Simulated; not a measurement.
## Relaxing IF₃

The calculation used DFT PBE, scalar-relativistic, plane waves, PAW. Cutoff 420 eV, Γ-centred k mesh, Gaussian smearing, no spin polarisation in the final step.

The start puts IF₃ on the Cu3Au (L1_2) structure type (Pm-3m, No. 221), with I in place of Au, F in place of Cu, at a guessed volume.

```
I F
1.0
     4.16221    0.00000    0.00000
     0.00000    4.16221    0.00000
     0.00000    0.00000    4.16221
I F
1 3
Direct
  0.00000 0.00000 0.00000
  0.00000 0.50000 0.50000
  0.50000 0.00000 0.50000
  0.50000 0.50000 0.00000
```

Steps on the 4×4×4 mesh (4 atoms). 8 of 8 steps are shown, and the free energy counts from the last. Trial steps that were taken back and renewals of the plane-wave basis can be among the rows.

```tsv
step	ΔF (meV/atom)	V (Å³/atom)	P (GPa)
1	372.1	18.03	-13.94
2	154.5	15.52	-12.14
3	12.8	13.25	-5.09
4	-3.6	12.26	1.86
5	-3.8	12.48	0.02
6	0.3	12.48	-0.69
7	-0.3	12.40	0.04
8	0.0	12.40	-0.02
```

A final relaxation ran on a 12×12×12 mesh. The relaxed crystal, Pm-3m (No. 221):

Space group Pm-3m (No. 221). a = 3.667 Å, b = 3.667 Å, c = 3.667 Å, α = 90.00°, β = 90.00°, γ = 90.00°
```tsv
atom	site	symmetry	x	y	z
I	1a	m-3m	0.0000	0.0000	0.0000
F	3c	4/mm.m	0.0000	0.5000	0.5000
```

```
Volume per atom          : 12.33 Å³
Density                  : 6.19 g/cm³
Energy over the elements : -0.51 eV/atom
Gap on the 12×12×12 mesh : 0 eV (a metal)
```

Energies over the elements count from the elements' standard structures at the same level (F₂ as a molecule), with no empirical corrections.

The final run used a 12×12×12 mesh on its 4-atom cell and 0.10 eV smearing. For metals, differences of a few meV/atom aren't resolved. Spin–orbit coupling is left out.

A structure relaxed within its symmetry needn't be a true minimum.

Cost: 4 runs of about 0.24 core-minutes in all, on Intel Xeon 6975P-C (Granite Rapids) (shared hosts).